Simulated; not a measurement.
A run of the program:

Contents of input:

```
crystal:
  lattice:
    - [0.0, 2.47573, 2.47573]
    - [2.47573, 0.0, 2.47573]
    - [2.47573, 2.47573, 0.0]
  atoms:
    - { symbol: Mo, position: [0.5, 0.5, 0.5] }
    - { symbol: P, position: [0.0, 0.0, 0.0] }
hamiltonian:
  xc: { exchange: pbe, correlation: pbe, exx: { coeff: 0.25, omega: 0.3 } }
  pseudopotentials: { kind: paw }
kpoints:
  mp_grid: { grid: [5, 5, 5] }
  band_path:
    path:
      - [[0.0, 0.0, 0.0], [0.5, 0.0, 0.5], [0.5, 0.25, 0.75], [0.375, 0.375, 0.75], [0.0, 0.0, 0.0], [0.5, 0.5, 0.5], [0.625, 0.25, 0.625], [0.5, 0.25, 0.75], [0.5, 0.5, 0.5], [0.375, 0.375, 0.75]]
      - [[0.625, 0.25, 0.625], [0.5, 0.0, 0.5]]
    npoints: 4
scf:
  occupations: { method: fermi_dirac, width: 0.05 }
  n_extra_bands: 6
output:
  forces: true
  stress: true
  eigenvalues: true
  fatbands: false
```

Hardware: 1 × NVIDIA H100 80GB HBM3 with 2 threads of AMD EPYC 7R13 Processor (Zen 3), on a shared host.

**Question.** Estimate the wall time of this run.

**Answer.** Wall time 28 s on 1 × NVIDIA H100 80GB HBM3 with 2 threads of AMD EPYC 7R13 Processor (Zen 3), on a shared host, peak memory 1.6 GiB. Counts: scf iterations 16, plane waves 609, k points 10, bands 16.
